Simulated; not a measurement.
Cd2SeS, ordered on the wurtzite lattice (P3m1) with 4 atoms a cell at its r2SCAN geometry, run at 3 levels of theory. These are computed values for a spin-unpolarised cell that may be hypothetical; none is a measurement.

The r2SCAN input:
```yaml
crystal:
  lattice:
    - [4.25054433, 0.0, 0.0]
    - [-2.125272165, 3.6810793697, 0.0]
    - [0.0, 0.0, 6.9294280518]
  atoms:
    - { symbol: S, position: [0.6666666667, 0.3333333333, 0.0028320156] }
    - { symbol: Se, position: [0.3333333333, 0.6666666667, 0.4980483913] }
    - { symbol: Cd, position: [0.6666666667, 0.3333333333, 0.6351920553] }
    - { symbol: Cd, position: [0.3333333333, 0.6666666667, 0.1139275378] }
kpoints:
  mp_grid: { grid: [12, 12, 4] }
  band_path:
    path:
      - [0.0, 0.0, 0.0]
      - [0.5, 0.0, 0.0]
      - [0.3333333333, 0.3333333333, 0.0]
      - [0.0, 0.0, 0.5]
      - [0.5, 0.0, 0.5]
      - [0.3333333333, 0.3333333333, 0.5]
    npoints: 1
hamiltonian:
  xc: r2scan
scf:
  occupations: { method: fixed }
  n_extra_bands: 5
output:
  forces: true
  stress: true
  eigenvalues: true
```

Main results, then, where recorded, the levels near the gap in eV from the Fermi energy (columns number the bands from 0), one row a point of the path (Γ, M, K, A, L, H):
```
Crystal: 4 atoms, lattice volume = 108.422 Å³
Symmetry: 6 space group operations
Space group: P3m1 (ITA 156)
```
```
Basis set: ecut = 500 eV, 2767 PW (Γ)
k-points: 69 of 576 (time reversal used)
SCF converged after 7 iterations
Free energy (F): -22923.421968 eV
Fermi energy:    6.698213 eV
--- Forces (eV/Å), atoms counted from 1 ---
  atom   1  S       0.00000      0.00000      0.00219
  atom   2  Se      0.00000      0.00000      0.00220
  atom   3  Cd      0.00000      0.00000    -0.00410
  atom   4  Cd      0.00000      0.00000    -0.00036
--- Stress (GPa, compression-positive) ---
       -0.046850       0.000000       0.000000
        0.000000      -0.046850       0.000000
        0.000000       0.000000      -0.019215
  P = ⅓ Tr σ = -0.0376 GPa (-0.376 kbar)
```
```tsv
band_28	band_29	band_30	band_31	band_32	band_33
-0.183	0.000	0.000	1.216	2.868	6.572
-1.990	-1.386	-0.775	3.684	3.930	5.139
-2.022	-1.831	-1.710	4.632	4.988	5.404
-0.793	-0.186	-0.186	2.737	3.089	6.059
-1.553	-1.292	-1.142	3.445	3.515	5.269
-2.303	-1.336	-1.071	4.388	4.397	5.911
```

The r2SCAN gap is direct at Γ: 1.22 eV.

Q: Another run on the same cell gave
```
Basis set: ecut = 420 eV, 2093 PW (Γ)
k-points: 24 of 144 (time reversal used)
hybrid outer 1: dexx = +1.900e-2 eV, tail = 9.10e-5 eV
hybrid outer 2: dexx = +6.591e-7 eV, tail = 6.15e-8 eV, Δε = 2.36e-3 eV, ΔF = 4.36e-3 eV/Å
hybrid SCF converged: 2 outer / 12 inner (+3 warm-up)
Free energy (F): -22892.304631 eV
Fermi energy:    6.394356 eV
--- Forces (eV/Å), atoms counted from 1 ---
  atom   1  S       0.00000      0.00000    -0.00744
  atom   2  Se      0.00000      0.00000      0.01153
  atom   3  Cd      0.00000      0.00000    -0.00850
  atom   4  Cd      0.00000      0.00000      0.00434
--- Stress (GPa, compression-positive) ---
        0.201347       0.000000       0.000000
        0.000000       0.201347       0.000000
        0.000000       0.000000       0.206167
  P = ⅓ Tr σ = 0.2030 GPa (2.030 kbar)
```
```tsv
band_28	band_29	band_30	band_31	band_32	band_33
-0.202	0.000	0.000	1.695	3.399	7.122
-2.118	-1.468	-0.828	4.273	4.493	5.720
-2.173	-1.925	-1.823	5.206	5.682	6.110
-0.874	-0.191	-0.191	3.289	3.606	6.632
-1.669	-1.352	-1.204	4.002	4.054	5.871
-2.429	-1.440	-1.121	4.961	4.972	6.524
```
Which level of theory gave it?

A: It is HSE06, judged by the exchange loop and the size of the gap (a near hybrid could fit too), on 6×6×4; the blocks that differ from the first input, but for the band path:
```yaml
kpoints:
  mp_grid: { grid: [6, 6, 4] }
hamiltonian:
  xc: hse06
```
The HSE06 gap is direct at Γ: 1.69 eV. The mean stress, +0.2 GPa, is small, and the program warns that its thresholds are loose for a hybrid's stress.

Q: Another run on the same cell gave
```
Basis set: ecut = 420 eV, 2093 PW (Γ)
k-points: 24 of 144 (time reversal used)
hybrid outer 1: dexx = +2.731e-2 eV, tail = 1.15e-4 eV
hybrid outer 2: dexx = +1.836e-6 eV, tail = 7.88e-8 eV, Δε = 3.58e-3 eV, ΔF = 2.62e-3 eV/Å
hybrid outer 3: dexx = +1.113e-9 eV, tail = 6.98e-10 eV, Δε = 1.72e-4 eV, ΔF = 3.46e-4 eV/Å
hybrid SCF converged: 3 outer / 14 inner (+3 warm-up)
Free energy (F): -22891.123045 eV
Fermi energy:    6.044012 eV
--- Forces (eV/Å), atoms counted from 1 ---
  atom   1  S       0.00000      0.00000    -0.00839
  atom   2  Se      0.00000      0.00000      0.01190
  atom   3  Cd      0.00000      0.00000    -0.00765
  atom   4  Cd      0.00000      0.00000      0.00411
--- Stress (GPa, compression-positive) ---
        0.069841       0.000000       0.000000
        0.000000       0.069841       0.000000
        0.000000       0.000000       0.072198
  P = ⅓ Tr σ = 0.0706 GPa (0.706 kbar)
```
```tsv
band_28	band_29	band_30	band_31	band_32	band_33
-0.202	0.000	0.000	2.313	4.070	7.826
-2.159	-1.506	-0.848	4.964	5.178	6.409
-2.224	-1.970	-1.869	5.881	6.405	6.838
-0.895	-0.199	-0.199	3.963	4.274	7.336
-1.705	-1.379	-1.231	4.681	4.730	6.571
-2.489	-1.471	-1.144	5.653	5.667	7.218
```
Which level of theory gave it?

A: It is PBE0, judged by the exchange loop and the size of the gap (a near hybrid could fit too), on 6×6×4; the blocks that differ from the first input, but for the band path:
```yaml
kpoints:
  mp_grid: { grid: [6, 6, 4] }
hamiltonian:
  xc: pbe0
```
With PBE0 the gap is 2.31 eV and direct, at Γ. The mean stress, +0.1 GPa, is small, and the program warns that its thresholds are loose for a hybrid's stress.

Small level splittings and stresses of the hybrids carry the error of their coarser meshes.

Totals of different functionals can't be compared.

Spin-orbit coupling is left out.

Wall time of the runs with 4 atoms in the input: PBE relaxation, 21 s; PBE band structure, 25 s; r2SCAN single point, 41 s; r2SCAN relaxation, 50 s; HSE06 single point, 4.2 min; PBE0 single point, 4.5 min. They ran on 2 threads of Arm Neoverse V1. Launch command: `dft run input.yaml --threads 2 --pin off --max-ram 2211MiB --backend cpu --events-out ev --progress --plain --runs-dir out`. The times give a sense of scale, and aren't a controlled comparison. The hosts were shared, and the program was a development build.
